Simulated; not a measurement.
# The perfect zigzag MoS2 nanoribbon (N = 3, bare edges), part 2 of 4

Aim: is the zigzag MoS2 nanoribbon (N = 3, bare edges) a metal or a semiconductor?

DFT PBE, plane waves, PAW; relaxation of a wire's period (the session's first sound run).

So far. Step 2 (The relaxed wire): The cell's length comes to 3.106 Å with an absolute moment of 1.23 μB a cell.

### 3. The wire at its relaxed period

This step: DFT PBE, plane waves, PAW; channels and complex bands of a perfect wire.

At the relaxed period the Bloch states of the perfect wire are found at each energy: those that move forward count the open channels, and those that decay describe how a disturbance dies away inside the wire itself. An energy step of 0.035 eV is under the 0.039 eV that the program asks for its thermal average at 300 K.

The input, input.yaml:

```yaml
crystal:
  lattice:
    - [13.426, 0.0, 0.0]
    - [0.0, 10.12, 0.0]
    - [0.0, 0.0, 3.1058507212]
  atoms:
    - { symbol: Mo, position: [0.264940887, 0.5, 0.0], spin: -0.35 }
    - { symbol: S, position: [0.533776267, 0.654227374, 0.0] }
    - { symbol: S, position: [0.533776267, 0.345772626, 0.0] }
    - { symbol: Mo, position: [0.672153143, 0.5, 0.0] }
    - { symbol: S, position: [0.32309511, 0.657692594, 0.5] }
    - { symbol: S, position: [0.32309511, 0.342307406, 0.5] }
    - { symbol: Mo, position: [0.462876086, 0.5, 0.5], spin: -0.07 }
    - { symbol: S, position: [0.744408597, 0.650257216, 0.5], spin: -0.1 }
    - { symbol: S, position: [0.744408597, 0.349742784, 0.5], spin: -0.1 }
magnetization:
  spin_polarized: true
kpoints:
  mp_grid: { grid: [1, 1, 26] }
  band_path: { path: ["Γ", Z], npoints: 50 }
scf:
  occupations: { method: fermi_dirac, width: 0.05 }
hamiltonian:
  xc: pbe
output:
  transmission:
    e_range: [-2, 2]
    de: 0.035
    kmesh: [1, 1]
    reduced_basis: true
    leads: [[0, 0]]
  dos: { e_range: [-5, 4] }
  write_potential: true
  write_density: true
  volumetric_format: npy
  elf: true
```

On the command line:

```console
$ dft run input.yaml --threads 4 --pin off --max-ram 16384MiB --backend cpu --events-out ev --progress --plain --runs-dir out
```

Numbers of over 12 decimals in the logs are rounded to 6 here.

Output:

```text
[...]
Crystal: 9 atoms, lattice volume = 421.995 Å³
Basis set: ecut = 420 eV, 8223 PW (Γ)
Bands: 49, of which v1, the nominal top of the filled ones, is band 39 counted from 1 (38 counted from 0)
Symmetry: 4 space group operations
[...]
k-points: 14 of 26
[...]
Starting moments: Σ|m| = 0.62 μB on 4 of 9 sites
[...]
SCF iter   1: F=—  HF=-20286.703186 eV  |F-HF|=—  |Δ(HF+E_count)|=         —  Δρ=2.54e-2 (↑2.41e-2 ↓2.54e-2)  dr2=1.78e1  dr2_m=1.58e-2  M=-0.146 μB ∫|m|=0.207 μB  β_m=0.30  ethr=3.10e-3  ⟨swp⟩=9.5  Hψ=6679  notcnv=0
[...]
SCF iter  19: F=-20284.184398 eV  HF=-20284.184398 eV  |F-HF|=4.09e-9  |Δ(HF+E_count)|=  3.42e-10  Δρ=4.24e-7 (↑4.24e-7 ↓3.52e-7)  dr2=4.76e-9  dr2_m=1.05e-10  M=-1.062 μB ∫|m|=1.234 μB  ethr=8.97e-12  ⟨swp⟩=9.6  Hψ=4923  notcnv=0
SCF 1 converged in 19 iterations: F = -20284.184398 eV  dr2 = 4.76e-9
[...]
at 1 of the mixer's solves, the last at iteration 8, it left a direction of its history that read negative out of its fit and stepped the other way along it
transmission: 8 of 48 steps passed
transmission: 12 of 48 steps passed
[...]
transmission: 48 of 48 steps passed
WARN: The output density's exchange-correlation potential varies sharply where the density is thin. Do not read a vacuum level from v_tot or v_xc, or from such a field of the output density. On a cell that repeats whose density bears no net charge and no dipole along the vacuum's axis use v_es (v_loc + v_h of the components); under efield.dipole_correction with no amplitude use v_es + v_field, which holds any externa [...]
NSCF: frozen V_eff on 51 k-points
SCF converged after 19 iterations
Magnetization: -1.0617 μB (38.4691 up, 39.5309 down)
Absolute magnetization: 1.2340 μB (∫|ρ↑−ρ↓|, with the PAW one-centre terms)
[...]
Per-site moments (μB) at R_I (Å): [(-0.354455, 0.973354), (-0.00597843, 0.989462), (-0.00597843, 0.989462), (0.028770, 0.981794), (-0.000348545, 0.973354), (-0.000348545, 0.973354), (-0.070344, 0.989462), (-0.097643, 0.981794), (-0.097643, 0.981794)]
Free energy (F): -20284.184398 eV
[...]
Internal energy: -20284.146777 eV  (E = F + TS)
E sigma→0 (E₀):  -20284.165588 eV
Entropy (-TS):   -0.037620 eV (-4.180 meV/atom)
Fermi energy:    0.810720 eV
[...]
--- Band table (eV; the first three rows and the last of 28) ---
  k-point 0 ↑: bands = [... 35 lower, -0.0383, 0.0264, 0.2994, 0.6536, 0.8751, 1.1703, 2.6363, 2.7183, ... 6 higher]
  k-point 1 ↑: bands = [... 35 lower, -0.0860, 0.0211, 0.2979, 0.6560, 0.9069, 1.1691, 2.6033, 2.7203, ... 6 higher]
  k-point 2 ↑: bands = [... 35 lower, -0.1916, -0.0062, 0.2881, 0.6485, 1.0066, 1.1700, 2.5478, 2.7024, ... 6 higher]
  k-point 13 ↓: bands = [... 35 lower, -0.6603, 0.2561, 0.6823, 0.7036, 0.9433, 1.0250, 1.9356, 2.8298, ... 6 higher]
--- Transmission ---
  basis      : 1189 plane waves across, 4 finite elements along
  points     : 1, standing for a mesh of 1 x 1
  filling    : by the input's occupations and mesh, since the crystals that have channels conduct as metals do. If one of these is a semiconductor, that mesh has misplaced its level
  energies   : 115 from -2.000000 to 1.990000 eV about the Fermi level, 0.035000 eV apart; the leads are filled to 0.000000 eV, and channels, transmission and decay are at -0.005000 eV
  crystal 0  : Mo3S6, at the sites [0, 0], period 3.1059 Å: whole cells are its period
    offset         : up to 0.0000 Å between an atom of the period and one for which it stands
    filled         : 5.4 meV over the level at which it is neutral
    channels       : 2.000000e0 up, 2.000000e0 down
    conductance    : 1.1699e14 S/m² at 300 K; may be off by some 0.0 % by where its bands' edges are placed, 0.2 % from the distance to neutral
```

Elapsed: 8.8 min, on 4 threads of Intel Xeon Platinum 8375C at 2.90GHz (Ice Lake), shared host; peak memory 3.2 GiB; 32 min of CPU time.

Numbers from this step:

* energy at zero smearing: -20284.1656 eV
* channels at the energy nearest the Fermi level, spin up: 2
* channels at the energy nearest the Fermi level, spin down: 2
* conductance of the lead as this run defines it: 2.052 G₀
* band gap: 0 eV

The open channels of the lead by energy, zero at the Fermi level:

| energy (eV) | spin up | spin down |
| --- | --- | --- |
| -2.000 | 5 | 5 |
| -1.895 | 5 | 4 |
| -1.790 | 4 | 3 |
| -1.685 | 3 | 3 |
| -1.615 | 3 | 5 |
| -1.510 | 4 | 6 |
| -1.405 | 6 | 7 |
| -1.300 | 6 | 5 |
| -1.195 | 5 | 1 |
| -1.090 | 1 | 1 |
| -0.985 | 1 | 3 |
| -0.915 | 3 | 3 |
| -0.810 | 2 | 1 |
| -0.705 | 1 | 1 |
| -0.600 | 1 | 3 |
| -0.495 | 2 | 1 |
| -0.390 | 1 | 3 |
| -0.285 | 1 | 3 |
| -0.215 | 3 | 3 |
| -0.110 | 2 | 3 |
| -0.005 | 2 | 2 |
| 0.100 | 3 | 2 |
| 0.205 | 3 | 3 |
| 0.310 | 2 | 4 |
| 0.415 | 3 | 4 |
| 0.485 | 3 | 2 |
| 0.590 | 4 | 2 |
| 0.695 | 4 | 2 |
| 0.800 | 2 | 2 |
| 0.905 | 2 | 2 |
| 1.010 | 2 | 2 |
| 1.115 | 2 | 2 |
| 1.185 | 2 | 1 |
| 1.290 | 2 | 1 |
| 1.395 | 2 | 1 |
| 1.500 | 2 | 1 |
| 1.605 | 1 | 2 |
| 1.710 | 3 | 2 |
| 1.815 | 3 | 2 |
| 1.885 | 2 | 5 |

Spin up; the slowest values at each energy, most degenerate partners merged, listed up to 1.5 1/Å. Im kz of the slowest decaying states against energy, zero at the Fermi level:

| energy (eV) | decay 1 (Å⁻¹) | decay 2 (Å⁻¹) | decay 3 (Å⁻¹) | decay 4 (Å⁻¹) |
| --- | --- | --- | --- | --- |
| -2.000 | 0.0271 | 0.0843 | 0.111 | 0.231 |
| -1.790 | 0.0561 | 0.109 | 0.166 | 0.239 |
| -1.615 | 0.0582 | 0.0855 | 0.0892 | 0.220 |
| -1.405 | 0.108 | 0.272 | 0.285 | 0.285 |
| -1.195 | 0.117 | 0.230 | 0.281 | 0.311 |
| -0.985 | 0.0704 | 0.0926 | 0.161 | 0.239 |
| -0.810 | 0.0618 | 0.127 | 0.208 | 0.278 |
| -0.600 | 0.0669 | 0.167 | 0.248 | 0.249 |
| -0.390 | 0.0262 | 0.206 | 0.224 | 0.264 |
| -0.215 | 0.0840 | 0.141 | 0.285 | 0.291 |
| -0.005 | 0.0809 | 0.140 | 0.214 | 0.264 |
| 0.205 | 0.108 | 0.217 | 0.317 | 0.318 |
| 0.415 | 0.166 | 0.225 | 0.281 | 0.292 |
| 0.590 | 0.245 | 0.313 | 0.331 | 0.340 |
| 0.800 | 0.0578 | 0.291 | 0.316 | 0.328 |
| 1.010 | 0.214 | 0.311 | 0.316 | 0.318 |
| 1.185 | 0.264 | 0.290 | 0.309 | 0.317 |
| 1.395 | 0.252 | 0.274 | 0.295 | 0.298 |
| 1.605 | 0.123 | 0.173 | 0.194 | 0.232 |
| 1.815 | 0.160 | 0.215 | 0.236 | 0.249 |

Spin down; the slowest values at each energy, most degenerate partners merged, listed up to 1.5 1/Å. The Im kz of the slowest decaying states by energy, zero at the Fermi level:

| energy (eV) | decay 1 (Å⁻¹) | decay 2 (Å⁻¹) | decay 3 (Å⁻¹) | decay 4 (Å⁻¹) |
| --- | --- | --- | --- | --- |
| -2.000 | 0.0934 | 0.103 | 0.139 | 0.234 |
| -1.790 | 0.0323 | 0.0580 | 0.0873 | 0.197 |
| -1.615 | 0.0406 | 0.0895 | 0.250 | 0.269 |
| -1.405 | 0.268 | 0.272 | 0.290 | 0.308 |
| -1.195 | 0.0385 | 0.0766 | 0.198 | 0.207 |
| -0.985 | 0.142 | 0.173 | 0.241 | 0.260 |
| -0.810 | 0.0981 | 0.133 | 0.213 | 0.215 |
| -0.600 | 0.102 | 0.167 | 0.208 | 0.228 |
| -0.390 | 0.0537 | 0.104 | 0.217 | 0.277 |
| -0.215 | 0.124 | 0.169 | 0.275 | 0.292 |
| -0.005 | 0.104 | 0.169 | 0.220 | 0.244 |
| 0.205 | 0.0252 | 0.281 | 0.288 | 0.320 |
| 0.415 | 0.306 | 0.308 | 0.329 | 0.344 |
| 0.590 | 0.180 | 0.317 | 0.323 | 0.335 |
| 0.800 | 0.249 | 0.325 | 0.326 | 0.337 |
| 1.010 | 0.285 | 0.309 | 0.320 | 0.329 |
| 1.185 | 0.102 | 0.287 | 0.288 | 0.299 |
| 1.395 | 0.183 | 0.205 | 0.251 | 0.266 |
| 1.605 | 0.167 | 0.209 | 0.212 | 0.265 |
| 1.815 | 0.0612 | 0.0805 | 0.181 | 0.234 |

The electronic bands at the labelled points (eV, zero at the Fermi level):

| point | up 38 | up 39 | up 40 | up 41 | down 38 | down 39 | down 40 | down 41 |
| --- | --- | --- | --- | --- | --- | --- | --- | --- |
| Γ | -0.51 | -0.16 | 0.06 | 0.36 | -0.59 | -0.38 | -0.30 | -0.14 |
| halfway | -0.46 | -0.20 | 0.71 | 0.77 | -0.65 | -0.45 | 0.30 | 0.42 |
| Z | 0.17 | 0.17 | 0.29 | 0.56 | -0.13 | -0.11 | 0.13 | 0.21 |

Spin density in the ca plane at fractional y = 0.342, with atoms of S within 0.2 Å of it.

Values in units of 1e-2 e/Å³, 24 rows by 16 columns, each cell a mean:
```
 0.0  0.0  0.0  0.0  0.0  0.0  0.0  0.0  0.0  0.0  0.0  0.0  0.0  0.0  0.0  0.0
 0.0  0.0  0.0  0.0  0.0  0.0  0.0  0.0  0.0  0.0  0.0  0.0  0.0  0.0  0.0  0.0
 0.0  0.0  0.0  0.0  0.0  0.0 -0.1 -0.1 -0.1 -0.1 -0.1  0.0  0.0  0.0  0.0  0.0
 0.0  0.0  0.0 -0.1 -0.2 -0.3 -0.4 -0.5 -0.5 -0.5 -0.4 -0.3 -0.2 -0.1  0.0  0.0
 0.0  0.0  0.0 -0.2 -0.4 -0.8 -1.4 -2.0 -2.2 -2.0 -1.4 -0.8 -0.4 -0.2  0.0  0.0
 0.1  0.0  0.0  0.0 -0.2 -0.5 -0.8 -0.9 -0.9 -0.9 -0.8 -0.5 -0.2  0.0  0.0  0.0
 0.1  0.0  0.0 -0.1 -0.5 -1.1 -2.1 -2.8 -3.1 -2.8 -2.1 -1.1 -0.5 -0.1  0.0  0.0
 0.1  0.1  0.0 -0.2 -0.6 -1.2 -2.1 -2.9 -3.2 -2.9 -2.1 -1.2 -0.6 -0.2  0.0  0.1
 0.1  0.1  0.0 -0.1 -0.2 -0.3 -0.5 -0.6 -0.6 -0.6 -0.5 -0.3 -0.2 -0.1  0.0  0.1
 0.0  0.0  0.0  0.0  0.0  0.0 -0.1 -0.1 -0.1 -0.1 -0.1  0.0  0.0  0.0  0.0  0.0
-0.1 -0.1 -0.1 -0.1 -0.1 -0.1 -0.1  0.0  0.0  0.0 -0.1 -0.1 -0.1 -0.1 -0.1 -0.1
 0.0  0.0 -0.1 -0.1 -0.1 -0.1 -0.1 -0.1 -0.1 -0.1 -0.1 -0.1 -0.1 -0.1 -0.1  0.0
 0.0  0.0 -0.1 -0.1 -0.1 -0.1 -0.1 -0.2 -0.2 -0.2 -0.1 -0.1 -0.1 -0.1 -0.1  0.0
 0.0  0.0  0.0  0.0 -0.1 -0.1 -0.2 -0.3 -0.4 -0.3 -0.2 -0.1 -0.1  0.0  0.0  0.0
 0.0  0.0  0.1  0.1  0.0 -0.2 -0.6 -1.0 -1.2 -1.0 -0.6 -0.2  0.0  0.1  0.1  0.0
 0.0  0.0  0.1  0.3  0.5  0.6  0.2 -0.5 -0.9 -0.5  0.2  0.6  0.5  0.3  0.1  0.0
 0.0  0.0  0.1  0.3  0.6  0.7  0.5  0.1 -0.2  0.1  0.5  0.7  0.6  0.3  0.1  0.0
 0.1  0.1  0.1  0.1  0.1  0.0 -0.1 -0.3 -0.4 -0.3 -0.1  0.0  0.1  0.1  0.1  0.1
-0.3 -0.3 -0.3 -0.3 -0.4 -0.4 -0.4 -0.4 -0.4 -0.4 -0.4 -0.4 -0.4 -0.3 -0.3 -0.3
-0.5 -0.5 -0.5 -0.4 -0.4 -0.4 -0.4 -0.4 -0.4 -0.4 -0.4 -0.4 -0.4 -0.4 -0.5 -0.5
-0.3 -0.3 -0.3 -0.3 -0.3 -0.3 -0.2 -0.2 -0.2 -0.2 -0.2 -0.3 -0.3 -0.3 -0.3 -0.3
-0.1 -0.1 -0.1 -0.1 -0.1 -0.1 -0.1 -0.1 -0.1 -0.1 -0.1 -0.1 -0.1 -0.1 -0.1 -0.1
 0.0  0.0  0.0  0.0  0.0  0.0  0.0  0.0  0.0  0.0  0.0  0.0  0.0  0.0  0.0  0.0
 0.0  0.0  0.0  0.0  0.0  0.0  0.0  0.0  0.0  0.0  0.0  0.0  0.0  0.0  0.0  0.0
```
Columns run along c (3.1 Å), rows up along a (13.4 Å). Atoms in or near the plane, at fractional coordinates: S at (0.00, 0.53), S at (0.50, 0.32), S at (0.50, 0.74).

Electrostatic potential energy in the ca plane at fractional y = 0.342, with atoms of S within 0.2 Å of it. With pseudopotentials it is smooth inside the atoms' cores, unlike the true potential.

Ten even steps from '_' (-37 eV) to '@' (6 eV), each cell a mean:
```
@@@@@@@@@@@@@@@@@@@@@@@@@@@@@@@@
@@@@@@@@@@@@@@@@@@@@@@@@@@@@@@@@
@@@@@@@@@@@@@@@@@@@@@@@@@@@@@@@@
@@@@@@@@@@@@@@@@@@@@@@@@@@@@@@@@
@@@@@@@@%%##**++==++**##%%@@@@@@
@@@@@@%%++..____..____..++%%@@@@
@@@@%%%%++::____..____::++%%%%@@
@@@@@@@@%%##**++++++**##%%@@@@@@
@@@@@@@@@@@@@@@@@@@@@@@@@@@@@@@@
++++**##%%@@@@@@@@@@@@@@%%##**++
..____..++##%%@@@@@@%%##++..____
..____..++##%%@@@@@@%%##++..____
==++**##%%%%@@@@@@@@@@%%%%##**++
@@@@@@@@@@@@@@@@@@@@@@@@@@@@@@@@
@@@@@@@@%%##**++++++**##%%@@@@@@
@@@@%%##++..____..____..++##%%@@
@@@@%%##==..____..____..==##%%@@
@@@@%%%%%%##++======++##%%%%%%@@
@@@@@@@@@@@@@@@@@@@@@@@@@@@@@@@@
@@@@@@@@@@@@@@@@@@@@@@@@@@@@@@@@
@@@@@@@@@@@@@@@@@@@@@@@@@@@@@@@@
@@@@@@@@@@@@@@@@@@@@@@@@@@@@@@@@
@@@@@@@@@@@@@@@@@@@@@@@@@@@@@@@@
@@@@@@@@@@@@@@@@@@@@@@@@@@@@@@@@
```
Columns run along c (3.1 Å; values clipped at the 3rd and 97th percentile), rows up along a (13.4 Å). Atoms in or near the plane, at fractional coordinates: S at (0.00, 0.53), S at (0.50, 0.32), S at (0.50, 0.74).

Valence density in the ca plane at fractional y = 0.342, with atoms of S within 0.2 Å of it. It is the smooth field of the valence electrons, not physical close to the nuclei.

Values in e/Å³, 24 rows by 16 columns, each cell a mean:
```
0.0 0.0 0.0 0.0 0.0 0.0 0.0 0.0 0.0 0.0 0.0 0.0 0.0 0.0 0.0 0.0
0.0 0.0 0.0 0.0 0.0 0.0 0.0 0.0 0.0 0.0 0.0 0.0 0.0 0.0 0.0 0.0
0.0 0.0 0.0 0.0 0.0 0.0 0.0 0.0 0.0 0.0 0.0 0.0 0.0 0.0 0.0 0.0
0.0 0.0 0.0 0.0 0.1 0.1 0.1 0.1 0.1 0.1 0.1 0.1 0.1 0.0 0.0 0.0
0.1 0.1 0.1 0.2 0.3 0.5 0.6 0.7 0.8 0.7 0.6 0.5 0.3 0.2 0.1 0.1
0.1 0.2 0.3 0.4 0.7 1.0 1.0 0.8 0.7 0.8 1.0 1.0 0.7 0.4 0.3 0.2
0.2 0.2 0.3 0.5 0.8 1.0 1.0 0.8 0.7 0.8 1.0 1.0 0.8 0.5 0.3 0.2
0.1 0.2 0.2 0.3 0.4 0.5 0.6 0.7 0.7 0.7 0.6 0.5 0.4 0.3 0.2 0.2
0.2 0.2 0.2 0.2 0.2 0.2 0.2 0.2 0.2 0.2 0.2 0.2 0.2 0.2 0.2 0.2
0.8 0.7 0.6 0.5 0.3 0.2 0.1 0.1 0.1 0.1 0.1 0.2 0.3 0.5 0.6 0.7
0.7 0.8 1.0 1.0 0.7 0.4 0.2 0.2 0.1 0.2 0.2 0.4 0.7 1.0 1.0 0.8
0.6 0.8 1.1 1.1 0.8 0.5 0.3 0.2 0.2 0.2 0.3 0.5 0.8 1.1 1.1 0.8
0.7 0.7 0.6 0.5 0.4 0.3 0.2 0.2 0.2 0.2 0.2 0.3 0.4 0.5 0.6 0.7
0.2 0.2 0.2 0.2 0.2 0.2 0.2 0.2 0.2 0.2 0.2 0.2 0.2 0.2 0.2 0.2
0.1 0.1 0.1 0.2 0.3 0.4 0.6 0.7 0.8 0.7 0.6 0.4 0.3 0.2 0.1 0.1
0.1 0.2 0.3 0.4 0.7 1.0 1.0 0.8 0.7 0.8 1.0 1.0 0.7 0.4 0.3 0.2
0.2 0.2 0.3 0.5 0.8 1.1 1.0 0.7 0.5 0.7 1.0 1.1 0.8 0.5 0.3 0.2
0.1 0.2 0.2 0.3 0.4 0.6 0.7 0.8 0.8 0.8 0.7 0.6 0.4 0.3 0.2 0.2
0.1 0.1 0.1 0.1 0.1 0.1 0.1 0.2 0.2 0.2 0.1 0.1 0.1 0.1 0.1 0.1
0.0 0.0 0.0 0.0 0.0 0.0 0.0 0.0 0.0 0.0 0.0 0.0 0.0 0.0 0.0 0.0
0.0 0.0 0.0 0.0 0.0 0.0 0.0 0.0 0.0 0.0 0.0 0.0 0.0 0.0 0.0 0.0
0.0 0.0 0.0 0.0 0.0 0.0 0.0 0.0 0.0 0.0 0.0 0.0 0.0 0.0 0.0 0.0
0.0 0.0 0.0 0.0 0.0 0.0 0.0 0.0 0.0 0.0 0.0 0.0 0.0 0.0 0.0 0.0
0.0 0.0 0.0 0.0 0.0 0.0 0.0 0.0 0.0 0.0 0.0 0.0 0.0 0.0 0.0 0.0
```
Columns run along c (3.1 Å), rows up along a (13.4 Å). Atoms in or near the plane, at fractional coordinates: S at (0.00, 0.53), S at (0.50, 0.32), S at (0.50, 0.74).

By hand: the program gives 1.1699 × 10^14 S/m² over the cell's cross-section of 135.87 Å² = 1.359 × 10^-18 m², so one cell conducts 1.590 × 10^-4 S. Divided by G0 = 2e²/h = 7.748 × 10^-5 S this is 2.05 G0, a resistance of 6.29 kΩ.

At the computed energy nearest the Fermi level there are 2 spin-up and 2 spin-down channels, and the thermal average gives 2.05 G₀.

### 4. Levels at the same atoms, level LDA, cutoff 420 eV

This step: DFT LDA, plane waves, PAW; bands of a perfect wire at the PBE geometry.

The atoms stay at the PBE geometry and the functional changes. At fixed atoms LDA and the gradient-corrected functionals usually give like bands; this run checks that. Against the first PBE run of this kind, the mesh along the wire has 20 points against 26.

Changes to input.yaml since step 3:

```diff
@@ -18,3 +18,3 @@
 kpoints:
-  mp_grid: { grid: [1, 1, 26] }
+  mp_grid: { grid: [1, 1, 20] }
   band_path: { path: ["Γ", Z], npoints: 50 }
@@ -23,14 +23,2 @@
 hamiltonian:
-  xc: pbe
-output:
-  transmission:
-    e_range: [-2, 2]
-    de: 0.035
-    kmesh: [1, 1]
-    reduced_basis: true
-    leads: [[0, 0]]
-  dos: { e_range: [-5, 4] }
-  write_potential: true
-  write_density: true
-  volumetric_format: npy
-  elf: true
+  xc: lda
```

Output:

```text
[...]
Crystal: 9 atoms, lattice volume = 421.995 Å³
Basis set: ecut = 420 eV, 8223 PW (Γ)
Bands: 49, of which v1, the nominal top of the filled ones, is band 39 counted from 1 (38 counted from 0)
Symmetry: 4 space group operations
[...]
k-points: 11 of 20
[...]
Starting moments: Σ|m| = 0.62 μB on 4 of 9 sites
[...]
SCF iter   1: F=—  HF=-19752.382990 eV  |F-HF|=—  |Δ(HF+E_count)|=         —  Δρ=2.57e-2 (↑2.42e-2 ↓2.57e-2)  dr2=1.78e1  dr2_m=2.00e-2  M=-0.088 μB ∫|m|=0.130 μB  β_m=0.30  ethr=3.10e-3  ⟨swp⟩=9.7  Hψ=5338  notcnv=0
[...]
SCF iter  22: F=-19749.127499 eV  HF=-19749.127499 eV  |F-HF|=3.57e-10  |Δ(HF+E_count)|=  2.55e-11  Δρ=1.66e-7 (↑1.55e-7 ↓1.66e-7)  dr2=5.12e-10  dr2_m=1.83e-11  M=-0.517 μB ∫|m|=0.548 μB  ethr=2.77e-12  ⟨swp⟩=9.7  Hψ=3795  notcnv=0
SCF 1 converged in 22 iterations: F = -19749.127499 eV  dr2 = 5.12e-10
[...]
SCF converged after 22 iterations
Magnetization: -0.5175 μB (38.7413 up, 39.2587 down)
Absolute magnetization: 0.5480 μB (∫|ρ↑−ρ↓|, with the PAW one-centre terms)
[...]
Per-site moments (μB) at R_I (Å): [(-0.204624, 0.973354), (-0.00378421, 0.989462), (-0.00378421, 0.989462), (0.00036854, 0.981794), (-0.00481744, 0.973354), (-0.00481744, 0.973354), (-0.046519, 0.989462), (-0.000551989, 0.981794), (-0.000551989, 0.981794)]
Free energy (F): -19749.127499 eV
[...]
Internal energy: -19749.072720 eV  (E = F + TS)
E sigma→0 (E₀):  -19749.100110 eV
Entropy (-TS):   -0.054778 eV (-6.086 meV/atom)
Fermi energy:    0.594407 eV
[...]
--- Band table (eV; the first three rows and the last of 22) ---
  k-point 0 ↑: bands = [... 35 lower, -0.2362, -0.2080, 0.0684, 0.3618, 0.5174, 0.7994, 2.3637, 2.4662, ... 6 higher]
  k-point 1 ↑: bands = [... 35 lower, -0.3257, -0.2111, 0.0665, 0.3644, 0.5737, 0.7965, 2.3211, 2.4582, ... 6 higher]
  k-point 2 ↑: bands = [... 35 lower, -0.4545, -0.2617, 0.0477, 0.3387, 0.7448, 0.8043, 2.2593, 2.4244, ... 6 higher]
  k-point 10 ↓: bands = [... 35 lower, -0.8220, 0.1213, 0.5816, 0.6559, 0.7463, 0.7818, 1.7767, 2.6554, ... 6 higher]
```

Elapsed: 34 s, on 4 threads; peak memory 1.5 GiB.

This step gave:

```yaml
energy_at_zero_smearing: -19749.1001 eV
total_moment: -0.5175 μB
absolute_moment: 0.5480 μB
```

Electronic bands along the path, in eV, zero at the Fermi level:

| point | up 38 | up 39 | up 40 | up 41 | down 38 | down 39 | down 40 | down 41 |
| --- | --- | --- | --- | --- | --- | --- | --- | --- |
| Γ | -0.53 | -0.23 | -0.08 | 0.20 | -0.56 | -0.28 | -0.20 | -0.07 |
| halfway | -0.51 | -0.30 | 0.58 | 0.64 | -0.61 | -0.31 | 0.35 | 0.48 |
| Z | 0.06 | 0.15 | 0.20 | 0.38 | -0.01 | 0.06 | 0.15 | 0.19 |

Site moment by atom:

| atom | site moment (μB) |
| --- | --- |
| Mo1 | -0.205 |
| S2 | -0.004 |
| S3 | -0.004 |
| Mo4 | 0.000 |
| S5 | -0.005 |
| S6 | -0.005 |
| Mo7 | -0.047 |
| S8 | -0.001 |
| S9 | -0.001 |

Bands cross the Fermi level, as under PBE at the relaxed period, with an absolute moment of 0.55 μB a cell.

(Part 2 of 4 ends here.)

[Logs are printed without paths, hosts, clocks, repeated set-up lines and the standing remarks that a program may print on its own settings, such as how far it seeks lower states.]

[Hosts, paths, dates, database ids (printed as entryN), source tags and the programs' standing remarks are cut or masked in the printed files.]
